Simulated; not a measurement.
## Kick test of a cell of SmH3

The cell was found from a structure generator's guess, not taken from experiment.

All numbers below come from DFT PBE, scalar-relativistic, plane waves, PAW, and for the lanthanide a 4f-in-core norm-conserving potential. Settings: cutoff 690 eV, Γ-centred mesh 14×14×14 on the computed 4-atom cell, Gaussian smearing of 0.10 eV; no spin polarisation.

The cell below (4 atoms, space group Pm-3m (No. 221)) is relaxed within its symmetry.

```
Sm H
1.0
     3.40161    0.00000    0.00000
     0.00000    3.40161    0.00000
     0.00000    0.00000    3.40161
Sm H
1 3
Direct
  0.00000 0.00000 0.00000
  0.50000 0.50000 0.00000
  0.50000 0.00000 0.50000
  0.00000 0.50000 0.50000
```

For the test a repeat of it with 8 atoms (edges 3.40, 3.40, 6.80 Å) was strained at random (σ = 1.5 % a component), the atoms were moved at random (σ = 0.10 Å), and all was relaxed again on a coarse 6×6×4 mesh (in the run’s order of axes) with 0.20 eV smearing, with no symmetry imposed.

Q: Does it come back?

A: It returns, within 1 meV/atom of the unmoved cell on that mesh and with the same symmetry when read at 0.1 Å. No instability shows in this cell; modes of other wave vectors, which need another repeat, aren't tested. Another cell of SmH3 relaxed alike, in Pm-3n, lies 159 meV/atom lower, so this cell isn't the stable form at this level.

The lanthanide is trivalent by construction, without f bands, f moments or other valences.

Wall times, where recorded: PBE single point (8 atoms), 6.6 s; PBE cell relaxation (3 runs, 4 to 8 atoms), 37 s to 2.1 min each. They ran on one thread of Intel Xeon at 2.7 GHz. Launch command: `dft run input.yaml --threads 1 --pin off --max-ram 2560MiB --backend cpu --events-out ev --progress --plain --runs-dir out`. The times give a sense of scale, and aren't a controlled comparison. The hosts were shared, and the program was a development build.
